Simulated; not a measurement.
An input:

```yaml
crystal:
  lattice:
    - [3.5117503489, -1.9704367541, 0.0]
    - [3.5117503489, 1.9704367541, 0.0]
    - [0.0, 0.0, 8.1109396654]
  atoms:
    - { symbol: Cl, position: [0.8736008072, 0.1263991928, 0.1111123907] }
    - { symbol: Cl, position: [0.6263991928, 0.3736008072, 0.6111123907] }
    - { symbol: Cl, position: [0.1263991928, 0.8736008072, 0.8888876093] }
    - { symbol: Cl, position: [0.3736008072, 0.6263991928, 0.3888876093] }
hamiltonian:
  xc: pbesol
  pseudopotentials:
    kind: paw
    paw:
      Cl: "pseudopotentials/Cl.paw"
basis:
  ecutwfc: 420
  fft_grid_basis: typed
kpoints:
  mp_grid: { grid: [8, 8, 4], shift: [0, 0, 0] }
magnetization:
  spin_polarized: false
scf:
  occupations: { method: fermi_dirac, width: 0.05 }
  lower_state_search: "off"
output:
  stress: true
```

Terminal output

```
Warning: the record states the generating functional pbe (its physics header spells it `PBE`), which answers neither for hamiltonian.xc's functional nor for the pbesol family's — results may be inconsistent (PPs are generated against a specific XC)
Engine: dft, aarch64-unknown-linux-gnu
Pseudopotentials: kind: paw
Pseudopotential: Cl, paw, valence charge 7, recommended cutoff 420 eV (normal) 
Functional definition: PBEsol
  exchange = pbesol_x
  correlation = pbesol_c
Crystal: 4 atoms, lattice volume = 112.250 Å³
Basis set: ecut = 420 eV, 2215 PW (Γ)
Bands: 18, of which v1, the nominal top of the filled ones, is band 14 counted from 1 (13 counted from 0)
Symmetry: 8 space group operations
Space group: Cmce (ITA 64), of the structure as read, at distance tolerance 4.8e-5 Å
k-points: 63 of 256
Non-local potential: Cl, projectors of the file, l = 0: 2, l = 1: 2, l = 2: 2
PAW form: soft (Blöchl's): semilocal exchange-correlation on the pseudo side does not see the compensation charge
PAW frozen core: Cl, regenerated for the run's functional, and the local potential with it (the file was generated under x = pbe(κ = 0.804, μ = 0.2195149727645171), c = pbe(β = 0.06672455060314922))
PAW one-centre angular grid: Cl, 110 points (default); XC on 64 Gauss nodes
Initial density: superposition of atomic densities (neutral atoms: chi_scale 0, normalization atom), corrected by the library's trained network
Initial wavefunctions: pseudopotential atomic-orbital guess
Functional: x = pbesol(κ = 0.804, μ = 0.12345679012345678), c = pbesol(β = 0.046)
SCF iter   1: F=—  HF=-4243.231809 eV  |F-HF|=—  |Δ(HF+E_count)|=         —  Δρ=3.62e-3  dr2=1.34e-2  ethr=1.77e-3  ⟨swp⟩=6.2  Hψ=6336  notcnv=0
SCF iter   2: F=—  HF=-4243.229894 eV  |F-HF|=—  |Δ(HF+E_count)|=   1.91e-3  Δρ=1.80e-3  dr2=3.23e-3  ethr=4.80e-5  ⟨swp⟩=2.2  Hψ=2427  notcnv=0
SCF iter   3: F=—  HF=-4243.229715 eV  |F-HF|=—  |Δ(HF+E_count)|=   1.79e-4  Δρ=2.88e-4  dr2=8.54e-5  ethr=1.15e-5  ⟨swp⟩=3.0  Hψ=2103  notcnv=0
SCF iter   4: F=—  HF=-4243.229760 eV  |F-HF|=—  |Δ(HF+E_count)|=   4.46e-5  Δρ=9.00e-5  dr2=9.05e-6  ethr=3.05e-7  ⟨swp⟩=2.0  Hψ=1764  notcnv=0
SCF iter   5: F=—  HF=-4243.229770 eV  |F-HF|=—  |Δ(HF+E_count)|=   9.79e-6  Δρ=1.94e-5  dr2=3.71e-7  ethr=3.23e-8  ⟨swp⟩=2.0  Hψ=1710  notcnv=0
SCF iter   6: F=-4243.229771 eV  HF=-4243.229771 eV  |F-HF|=5.89e-8  |Δ(HF+E_count)|=   1.14e-6  Δρ=4.57e-6  dr2=1.62e-8  ethr=3.57e-10  ⟨swp⟩=4.0  Hψ=4035  notcnv=0
SCF 1 converged in 6 iterations: F = -4243.229771 eV  dr2 = 1.62e-8
SCF converged after 6 iterations
Free energy (F): -4243.229771 eV
Harris-Foulkes:  -4243.229771 eV  (|F-HF|=5.89e-8)
Internal energy: -4243.229771 eV  (E = F + TS)
E sigma→0 (E₀):  -4243.229771 eV
Fermi energy:    1.737498 eV
--- Per-component energies (eV) ---
  E_band       = -142.703756
  E_kinetic    = 635.734164
  E_local      = -1101.419297  (includes V_loc(G=0)·N_el)
  E_nonlocal   = 116.428400
  E_hartree    = 336.553726
  E_xc         = -419.157382
  E_vxc        = -479.065474  (∫ρ·V_xc dr)
  E_paw        = -2565.510593  (= ΣΔE_a)
  E_vpaw       = 12.510302  (= ΣTr[D̂ρ^β])
  E_aug_tail   = 0.000383  (compensation charges beyond the density's cutoff)
  E_ewald      = -1246.172901
  E_core_change = 0.313728  (= ΣΔE_core)
  E_smearing   = -0.000000  (= −TS)
  E_closure    = -0.000000  (closes the sum)
  Σ components = -4243.229771   (vs F -4243.229771, Δ=0.00e0)
--- Stress (GPa, compression-positive) ---
       -0.050762       0.000000       0.000000
        0.000000      -1.052789       0.000000
        0.000000       0.000000      -2.551738
  P = ⅓ Tr σ = -1.2184 GPa (-12.184 kbar)
```

Run time: the PBEsol equation of state behind this (4 atoms in its input) took 2.1 s of wall time on 2 threads (processor not recorded). The program was a development build.
